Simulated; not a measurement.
# Band gap of AlGaAs2 (zincblende [001] superlattice) from density functionals to GW

Aim: the gap of AlGaAs2 (zincblende [001] superlattice) at several levels of theory on one structure, with the time that each takes.

Calculated with an electronic-structure code; density functionals, hybrids and G0W0, plane waves, PAW.

### 1. The starting structure

The cell holds 16 atoms: 4 Ga, 8 As and 4 Al. Its edges and angles: a = 4.012 Å, b = 4.012 Å, c = 22.617 Å, α = 90.0°, β = 90.0°, γ = 90.0°. It derives from GaAs. Regions: GaAs, 8 atoms (4 Ga and 4 As); AlAs, 8 atoms (4 Al and 4 As). The structure's axis is c.

The structure was relaxed with PBEsol. The runs that relaxed it are not among those shown. The default PAW set here is soft_1. Its files were made with PBE; for other functionals the partial waves and projectors stay those of PBE.

### 2. PBEsol on the 6×6×2 mesh

Levels along a band path and on the mesh show where this functional puts the band edges.

This step: DFT, PBEsol, plane waves, PAW.

input.yaml reads:

```yaml
crystal:
  lattice:
    - [4.0120568347, 0.0, 0.0]
    - [0.0, 4.0120657245, 0.0]
    - [0.0, 0.0, 22.6169602797]
  atoms:
    - { symbol: Ga, position: [0.0, 0.0, 0.0315181048] }
    - { symbol: As, position: [0.5, 0.0, 0.0938475488] }
    - { symbol: Ga, position: [0.5, 0.5, 0.1561486765] }
    - { symbol: As, position: [0.0, 0.5, 0.2184741997] }
    - { symbol: Ga, position: [0.0, 0.0, 0.2807996335] }
    - { symbol: As, position: [0.5, 0.0, 0.3431016581] }
    - { symbol: Ga, position: [0.5, 0.5, 0.4054318278] }
    - { symbol: As, position: [0.0, 0.5, 0.4679745625] }
    - { symbol: Al, position: [0.0, 0.0, 0.530448847] }
    - { symbol: As, position: [0.5, 0.0, 0.5931129802] }
    - { symbol: Al, position: [0.5, 0.5, 0.6557939602] }
    - { symbol: As, position: [0.0, 0.5, 0.718476722] }
    - { symbol: Al, position: [0.0, 0.0, 0.7811591182] }
    - { symbol: As, position: [0.5, 0.0, 0.8438399161] }
    - { symbol: Al, position: [0.5, 0.5, 0.906503132] }
    - { symbol: As, position: [0.0, 0.5, 0.9689765207] }
kpoints:
  mp_grid: { grid: [6, 6, 2] }
  band_path:
    path:
      - [[0.0, 0.0, 0.0], [0.5, 0.0, 0.0], [0.5, 0.5, 0.0], [0.0, 0.5, 0.0], [0.0, 0.0, 0.0], [0.0, 0.0, 0.5], [0.5, 0.0, 0.5], [0.5, 0.5, 0.5], [0.0, 0.5, 0.5], [0.0, 0.0, 0.5]]
      - [[0.5, 0.0, 0.0], [0.5, 0.0, 0.5]]
      - [[0.0, 0.5, 0.0], [0.0, 0.5, 0.5]]
      - [[0.5, 0.5, 0.0], [0.5, 0.5, 0.5]]
    npoints: 10
hamiltonian:
  xc: pbesol
  pseudopotentials: { kind: paw, paw: { folder: "./paw" } }
scf:
  occupations: { method: fermi_dirac, width: 0.02 }
  n_extra_bands: 9
output:
  eigenvalues: true
  forces: true
  stress: true
  write_density: true
  write_potential: true
  elf: true
  volumetric_format: npy
```

Command:

```sh
$ dft run input.yaml --threads 3 --pin off --max-ram 92160MiB --backend cuda --events-out ev --progress --plain --runs-dir out --devices 1 --max-vram 13GiB
```

Numbers of over 12 decimals in the logs are rounded to 6 here.

Output:

```text
Warning: the atoms were moved onto the symmetric positions of the space group found under crystal.symmetry.tolerance 1.0e-5 (fractional; no operation is sought that the atoms, as they stand in a round, miss by more than twice it, and no atom is moved by as much as it), and the run uses the moved positions. Before a round's move an operation carried an atom to 5.92e-5 Å from where it should land, the largest such dist [...]
Warning: <dir> the record states the generating functional pbe (its physics header spells it `PBE`), which answers neither for hamiltonian.xc's functional nor for the pbesol family's — results may be inconsistent (PPs are generated against a specific XC)
Warning: <dir> the record states the generating functional pbe (its physics header spells it `PBE`), which answers neither for hamiltonian.xc's functional nor for the pbesol family's — results may be inconsistent (PPs are generated against a specific XC)
Warning: <dir> the record states the generating functional pbe (its physics header spells it `PBE`), which answers neither for hamiltonian.xc's functional nor for the pbesol family's — results may be inconsistent (PPs are generated against a specific XC)
scf.n_extra_bands = 9 over 92 filled bands (N_el = 184.0): the run solves 101 bands
GPUs: using 1 of 1 available (devices: 1).
Engine: dft, x86_64-unknown-linux-gnu
Pseudopotentials: kind: paw
Pseudopotential: Ga, paw, valence charge 13, recommended cutoff 420 eV (normal), <dir>
Pseudopotential: As, paw, valence charge 15, recommended cutoff 420 eV (normal), <dir>
Pseudopotential: Al, paw, valence charge 3, recommended cutoff 420 eV (normal), <dir>
Functional definition: PBEsol
  exchange = pbesol_x
  correlation = pbesol_c
device memory: the entry about to start is reckoned to put 6.7 GiB on a device that reports 23.8 GiB free (of which the cap on the GPU budget leaves the run 13.0 GiB)
GPU FFT provider: cuFFT
GPU libraries: cuBLAS 13.8.2, cuFFT 12.4.0, cuSOLVER 12.3.4
Crystal: 16 atoms, lattice volume = 364.057 Å³
Basis set: ecut = 420 eV, 7107 PW (Γ), exchange–correlation on 54×54×320 points (8 copies of the dense FFT grid, shifted against one another)
Bands: 101, of which v1, the nominal top of the filled ones, is band 92 counted from 1 (91 counted from 0)
Symmetry: 8 space group operations
Space group: P-4m2 (ITA 115), of the structure as read, at distance tolerance 7.1e-5 Å
k-points: 20 of 72
Non-local potential: Ga, projectors of the file, l = 0: 2, l = 1: 2, l = 2: 3, l = 3: 1
Non-local potential: As, projectors of the file, l = 0: 2, l = 1: 2, l = 2: 3, l = 3: 1
Non-local potential: Al, projectors of the file, l = 0: 2, l = 1: 2, l = 2: 1
PAW form: soft (Blöchl's): semilocal exchange-correlation on the pseudo side does not see the compensation charge
PAW frozen core: Ga, regenerated for the run's functional, and the local potential with it (the file was generated under x = pbe(κ = 0.804, μ = 0.219515), c = pbe(β = 0.066725))
PAW frozen core: As, regenerated for the run's functional, and the local potential with it (the file was generated under x = pbe(κ = 0.804, μ = 0.219515), c = pbe(β = 0.066725))
PAW frozen core: Al, regenerated for the run's functional, and the local potential with it (the file was generated under x = pbe(κ = 0.804, μ = 0.219515), c = pbe(β = 0.066725))
PAW one-centre angular grid: Ga, 590 points (default); XC on 64 Gauss nodes
PAW one-centre angular grid: As, 590 points (default); XC on 64 Gauss nodes
PAW one-centre angular grid: Al, 110 points (default); XC on 64 Gauss nodes
Initial density: superposition of atomic densities (chi_scale 0.1, normalization cell, long waves kept (reshape's long-wave potential 0.74 eV rms))
Initial wavefunctions: pseudopotential atomic-orbital guess
GPU buffer pool allocated for 116640 grid points (all kernels)
GPU transforms: local potential and band sums: pruned to the plane-wave sphere, on 27×27×160
Functional: x = pbesol(κ = 0.804, μ = 0.123457), c = pbesol(β = 0.046)
SCF iter   1: F=—  HF=-55582.731940 eV  |F-HF|=—  |Δ(HF+E_count)|=         —  Δρ=4.13e-2  dr2=7.42e0  ethr=3.10e-3  ⟨swp⟩=6.0  Hψ=7566  notcnv=0
preconditioner: auto → Resta (q_TF=auto, 2.435 Å⁻¹)  ε∞=3.8  [insulator: Δε(μ)=0.738 eV  Ē_g=11.871 eV  σ=0.020 eV  W_gap=1.00  n_scr=96 (ndim 8)  ℏωp=19.8 eV  f_vac=0.000  D(μ)=0.00/eV (n_scr^D=0)  ε∞_Penn≈3.8]
SCF iter   2: F=—  HF=-55581.663056 eV  |F-HF|=—  |Δ(HF+E_count)|=    1.07e0  Δρ=2.29e-2  dr2=1.71e0  ethr=3.10e-3  ⟨swp⟩=2.5  Hψ=2641  notcnv=0  defer=44
SCF iter   3: F=—  HF=-55581.298184 eV  |F-HF|=—  |Δ(HF+E_count)|=   3.65e-1  Δρ=9.76e-3  dr2=5.19e-1  ethr=9.31e-4  ⟨swp⟩=2.2  Hψ=2606  notcnv=0  defer=49
SCF iter   4: F=—  HF=-55581.216588 eV  |F-HF|=—  |Δ(HF+E_count)|=   8.16e-2  Δρ=2.01e-3  dr2=1.33e-2  ethr=2.82e-4  ⟨swp⟩=4.0  Hψ=3297  notcnv=0  defer=50
SCF iter   5: F=—  HF=-55581.220383 eV  |F-HF|=—  |Δ(HF+E_count)|=   3.80e-3  Δρ=8.08e-4  dr2=3.39e-3  ethr=7.25e-6  ⟨swp⟩=2.2  Hψ=4396  notcnv=0  defer=45
SCF iter   6: F=—  HF=-55581.218862 eV  |F-HF|=—  |Δ(HF+E_count)|=   1.52e-3  Δρ=2.28e-4  dr2=2.41e-4  ethr=1.84e-6  ⟨swp⟩=2.0  Hψ=3947  notcnv=0  defer=45
SCF iter   7: F=—  HF=-55581.218564 eV  |F-HF|=—  |Δ(HF+E_count)|=   2.98e-4  Δρ=1.34e-4  dr2=5.79e-5  ethr=1.31e-7  ⟨swp⟩=2.0  Hψ=3815  notcnv=0  defer=45
SCF iter   8: F=—  HF=-55581.219282 eV  |F-HF|=—  |Δ(HF+E_count)|=   7.18e-4  Δρ=3.65e-5  dr2=4.17e-6  ethr=3.15e-8  ⟨swp⟩=2.0  Hψ=3819  notcnv=0  defer=45
SCF iter   9: F=—  HF=-55581.219286 eV  |F-HF|=—  |Δ(HF+E_count)|=   3.93e-6  Δρ=6.46e-6  dr2=2.25e-7  ethr=2.27e-9  ⟨swp⟩=2.0  Hψ=3515  notcnv=0  defer=45
SCF iter  10: F=-55581.219286 eV  HF=-55581.219286 eV  |F-HF|=2.44e-8  |Δ(HF+E_count)|=   2.40e-8  Δρ=2.73e-6  dr2=2.55e-8  ethr=5.43e-11  ⟨swp⟩=16.4  Hψ=18948  notcnv=0
SCF 1 converged in 10 iterations: F = -55581.219286 eV  dr2 = 2.55e-8
[...]
device memory: the entry about to start is reckoned to put 6.4 GiB on a device that reports 33.2 GiB free (of which the cap on the GPU budget leaves the run 13.0 GiB)
NSCF: frozen V_eff on 124 k-points
SCF converged after 10 iterations
Free energy (F): -55581.219286 eV
Harris-Foulkes:  -55581.219286 eV  (|F-HF|=2.44e-8)
Internal energy: -55581.219286 eV  (E = F + TS)
E sigma→0 (E₀):  -55581.219286 eV
Fermi energy:    7.403563 eV
--- Per-component energies (eV) ---
  E_band       = -2423.493563
  E_kinetic    = 1321.942360
  E_local      = -33428.638564  (includes V_loc(G=0)·N_el)
  E_nonlocal   = -3463.372344
  E_hartree    = 18313.809297
  E_xc         = -960.780531
  E_vxc        = -931.589760  (∫ρ·V_xc dr)
  E_paw        = -25405.111763  (= ΣΔE_a)
  E_vpaw       = -2549.454804  (= ΣTr[D̂ρ^β])
  E_aug_tail   = -0.001055  (compensation charges beyond the density's cutoff)
  E_ewald      = -11970.326600
  E_core_change = 11.259914  (= ΣΔE_core)
  E_smearing   = -0.000000  (= −TS)
  E_closure    = 0.000000  (closes the sum)
  Σ components = -55581.219286   (vs F -55581.219286, Δ=0.00e0)
--- Forces (eV/Å), atoms counted from 1 ---
  atom   1  Ga    -0.00000000     0.00000000     0.00040350
  atom   2  As     0.00000000     0.00000000    -0.00023843
  atom   3  Ga     0.00000000     0.00000000    -0.00007265
  atom   4  As     0.00000000     0.00000000     0.00000000
  atom   5  Ga    -0.00000000     0.00000000     0.00007265
  atom   6  As     0.00000000     0.00000000     0.00023843
  atom   7  Ga    -0.00000000     0.00000000    -0.00040350
  atom   8  As     0.00000000     0.00000000     0.00024607
  atom   9  Al     0.00000000     0.00000000     0.00009247
  atom  10  As     0.00000000     0.00000000     0.00018126
  atom  11  Al    -0.00000000     0.00000000     0.00002399
  atom  12  As    -0.00000000     0.00000000     0.00000000
  atom  13  Al    -0.00000000     0.00000000    -0.00002399
  atom  14  As    -0.00000000     0.00000000    -0.00018126
  atom  15  Al     0.00000000     0.00000000    -0.00009247
  atom  16  As     0.00000000     0.00000000    -0.00024607
  max |Σ_I F_I| component: 2.78e-28 eV/Å
--- Stress (GPa, compression-positive) ---
       -0.001053       0.000000       0.000000
        0.000000      -0.001053       0.000000
        0.000000       0.000000       0.001526
  P = ⅓ Tr σ = -0.0002 GPa (-0.002 kbar)
--- Band table (eV; the first three rows and the last of 20) ---
  k-point 0: bands = [... 88 lower, 6.2671, 6.8589, 6.8844, 6.8844, 7.9054, 8.0916, 8.3488, 8.4784, ... 5 higher]
  k-point 1: bands = [... 88 lower, 6.5354, 6.5354, 6.8123, 6.8123, 8.0623, 8.3073, 8.3867, 8.6209, ... 5 higher]
  k-point 2: bands = [... 88 lower, 6.2806, 6.4385, 6.4927, 6.7938, 8.5285, 8.7970, 8.8764, 8.9189, ... 5 higher]
  k-point 19: bands = [... 88 lower, 4.2831, 4.3024, 4.3074, 4.3199, 8.2955, 8.3523, 8.6267, 8.6567, ... 5 higher]
```

Run time: 22 s. Hardware: 1 × NVIDIA H100 80GB HBM3 (shared by 6 runs) with 3 threads of AMD EPYC 7R13 (Zen 3), shared host; peak memory 1.3 GiB; 21 s of CPU time.

This step gave:

| Item | Value |
| --- | --- |
| pressure | -1.94e-4 GPa |
| filled bands | 92 |
| gap | 1.021 eV |
| valence top at | Γ |
| conduction bottom at | Γ |
| least direct gap | 1.021 eV |

Over mesh and path the gap is 1.021 eV, direct, at k = Γ. The program's warnings for this run: pseudo functional mismatch; structure snapped to symmetry.

### 3. PBEsol+SOC on the 6×6×2 mesh

This run has two-component orbitals with spin-orbit coupling.

This step: DFT, PBEsol with spin-orbit coupling, plane waves, PAW.

Changes to input.yaml since step 2:

```diff
@@ -26,13 +26,20 @@
     path:
-      - [[0.0, 0.0, 0.0], [0.5, 0.0, 0.0], [0.5, 0.5, 0.0], [0.0, 0.5, 0.0], [0.0, 0.0, 0.0], [0.0, 0.0, 0.5], [0.5, 0.0, 0.5], [0.5, 0.5, 0.5], [0.0, 0.5, 0.5], [0.0, 0.0, 0.5]]
-      - [[0.5, 0.0, 0.0], [0.5, 0.0, 0.5]]
-      - [[0.0, 0.5, 0.0], [0.0, 0.5, 0.5]]
-      - [[0.5, 0.5, 0.0], [0.5, 0.5, 0.5]]
-    npoints: 10
+      - [0.0, 0.0, 0.0]
+      - [0.5, 0.0, 0.0]
+      - [0.5, 0.5, 0.0]
+      - [0.0, 0.5, 0.0]
+      - [0.0, 0.0, 0.5]
+      - [0.5, 0.0, 0.5]
+      - [0.5, 0.5, 0.5]
+      - [0.0, 0.5, 0.5]
+    npoints: 1
 hamiltonian:
   xc: pbesol
-  pseudopotentials: { kind: paw, paw: { folder: "./paw" } }
+  pseudopotentials: { kind: paw_fr, paw: { folder: "./paw" } }
 scf:
   occupations: { method: fermi_dirac, width: 0.02 }
-  n_extra_bands: 9
+  n_extra_bands: 18
+magnetization:
+  noncollinear: true
+  spin_orbit: true
 output:
@@ -41,5 +48 @@
   stress: true
-  write_density: true
-  write_potential: true
-  elf: true
-  volumetric_format: npy
```

Output:

```text
[...]
GPUs: using 1 of 1 available (devices: 1).
[...]
non-collinear run that drives no moment, with spin-orbit: no starting moment large enough to seed its density (crystal.atoms[].spin), no starting occupations that ask for one, no magnetisation constraint and no magnetic field, so the semilocal B_xc is pinned to zero
[...]
GPU FFT provider: cuFFT
GPU libraries: cuBLAS 13.8.2, cuFFT 12.4.0, cuSOLVER 12.3.4
Crystal: 16 atoms, lattice volume = 364.057 Å³
Basis set: ecut = 420 eV, 7107 PW (Γ), exchange–correlation on 54×54×320 points (8 copies of the dense FFT grid, shifted against one another)
Bands: 202, of which v1, the nominal top of the filled ones, is band 184 counted from 1 (183 counted from 0)
Symmetry: 8 space group operations + 8 with time reversal
[...]
k-points: 20 of 72
[...]
atom   8  As     0.00000000     0.00000000    -0.00019672
[...]
atom  13  Al    -0.00000000     0.00000000    -0.00000939
  atom  14  As     0.00000000     0.00000000    -0.00019015
  atom  15  Al     0.00000000     0.00000000    -0.00005315
  atom  16  As     0.00000000     0.00000000     0.00019672
  max |Σ_I F_I| component: 2.44e-19 eV/Å
--- Stress (GPa, compression-positive) ---
       -0.006544       0.000000       0.000000
        0.000000      -0.006544       0.000000
       -0.000000       0.000000      -0.003075
  P = ⅓ Tr σ = -0.0054 GPa (-0.054 kbar)
--- Band table (eV; the first three rows and the last of 20) ---
  k-point 0: bands = [... 180 lower, 6.9696, 6.9696, 6.9888, 6.9888, 7.9070, 7.9070, 8.0912, 8.0912, ... 14 higher]
  k-point 1: bands = [... 180 lower, 6.7479, 6.7479, 6.9123, 6.9123, 8.0618, 8.0618, 8.3096, 8.3096, ... 14 higher]
  k-point 2: bands = [... 180 lower, 6.5059, 6.5119, 6.8132, 6.8167, 8.5239, 8.5321, 8.7934, 8.8011, ... 14 higher]
  k-point 19: bands = [... 180 lower, 4.3514, 4.3514, 4.3594, 4.3594, 8.2944, 8.2944, 8.3515, 8.3515, ... 14 higher]
[key lines of the parts left out:]
SCF converged after 10 iterations
Magnetization: |M| = 0.0000 μB,  M = (+0.0000, +0.0000, +0.0000) μB
Free energy (F): -55582.493728 eV
Fermi energy:    7.451311 eV
```

Wall time 32 s (1 × NVIDIA H100 80GB HBM3 (shared by 6 runs) with 3 threads); peak memory 1.5 GiB; 29 s of CPU time.

Numbers from this step:

```
pressure             : -0.005388 GPa
gap                  : 0.9182 eV
valence top at       : Γ
conduction bottom at : Γ
least direct gap     : 0.9182 eV
```

Over mesh and listed points the gap is 0.918 eV, direct, at k = Γ. PBEsol+SOC against PBEsol: 0.918 − 1.021 = −0.103 eV, with the same mesh, set of files (read in its fully relativistic form for the spin-orbit run) and cutoff, and both edges at the same k points. The spin-orbit run sees mesh and listed points alone, so its gap is an upper bound: the coupling can move an edge off these points, the more so as this crystal has no centre of inversion, and the change over the zone, its sign included where it is small, is not known. The program's warnings for this run: pseudo functional mismatch; structure snapped to symmetry.

### 4. HSE06 on the 4×4×1 mesh

HSE06 mixes in a quarter of exact exchange at short range.

This step: DFT, HSE06, plane waves, PAW.

Changes to input.yaml since step 3:

```diff
@@ -23,3 +23,3 @@
 kpoints:
-  mp_grid: { grid: [6, 6, 2] }
+  mp_grid: { grid: [4, 4, 1] }
   band_path:
@@ -36,13 +36,8 @@
 hamiltonian:
-  xc: pbesol
-  pseudopotentials: { kind: paw_fr, paw: { folder: "./paw" } }
+  xc: hse06
+  pseudopotentials: { kind: paw, paw: { folder: "./paw" } }
 scf:
-  occupations: { method: fermi_dirac, width: 0.02 }
-  n_extra_bands: 18
-magnetization:
-  noncollinear: true
-  spin_orbit: true
+  occupations: { method: fixed }
+  n_extra_bands: 9
 output:
   eigenvalues: true
-  forces: true
-  stress: true
```

Output:

```text
[...]
GPUs: using 1 of 1 available (devices: 1).
[...]
davidson cushion auto → on  (no smearing: the cushion is to keep the highest requested band from converging to the state above it; pin scf.eigensolver.cushion to override)
[...]
GPU FFT provider: cuFFT
GPU libraries: cuBLAS 13.8.2, cuFFT 12.4.0, cuSOLVER 12.3.4
Crystal: 16 atoms, lattice volume = 364.057 Å³
Basis set: ecut = 420 eV, 7107 PW (Γ)
[...]
E sigma→0 (E₀):  -56151.482905 eV
Fermi energy:    6.577260 eV
[...]
--- Band table (eV; the first three rows and the last of 6) ---
  k-point 0: bands = [... 88 lower, 5.9221, 6.5747, 6.5773, 6.5773, 8.4709, 8.6104, 8.7896, 8.9218, ... 5 higher]
  k-point 1: bands = [... 88 lower, 5.9119, 5.9448, 5.9626, 6.3328, 9.1952, 9.2617, 9.3448, 9.5920, ... 5 higher]
  k-point 2: bands = [... 88 lower, 5.5009, 5.5052, 5.5066, 5.5084, 8.7742, 8.8002, 9.8093, 9.8210, ... 5 higher]
  k-point 5: bands = [... 88 lower, 3.9165, 3.9200, 3.9234, 3.9234, 8.5535, 8.5828, 9.1771, 9.1771, ... 5 higher]
[key lines of the parts left out:]
Free energy (F): -56151.482905 eV
```

It took 2.1 min on 1 × NVIDIA H100 80GB HBM3 (shared by 6 runs) with 3 threads; peak memory 1.9 GiB.

This step gave:

* gap: 1.894 eV
* valence top at: Γ
* conduction bottom at: Γ
* least direct gap: 1.894 eV
* exact-exchange fraction: 0.25

Over mesh and listed points the gap is 1.894 eV, direct, at k = Γ. HSE06 against PBEsol: 1.894 − 1.021 = +0.873 eV. The runs also differ in mesh (6×6×2 and 4×4×1), so how much of this comes from the functional alone is not known. The program's warnings for this run: metallic iterate; structure snapped to symmetry.

(Part 1 of 2 ends here.)

[Paths, hosts, dates, memory and timing lines, banners, echoed tables and standing remarks are left out of the program output.]

[Logs are printed without paths, hosts, clocks, repeated set-up lines and the standing remarks that a program may print on its own settings, such as how far it seeks lower states.]

[Runs of the session that timed out or met a known fault of the program may be left out.]

[Cells called generated may have been cut or substituted from an entry of the Crystallography Open Database or the Materials Project.]

[Hosts, paths, dates, database ids (printed as entryN), source tags and the programs' standing remarks are cut or masked in the printed files.]

[Where an RPA ε∞ is given, it is that of the G0W0 mesh and is not shown converged in it. Names of k-points follow the symmetry that the program found, which can be lower than the space group named. Band edges on a path are those of the sampled points; other points can move an edge, and change direct to indirect where valleys lie close.]

[Hybrid gaps are those of their k-mesh and are not shown converged in it.]
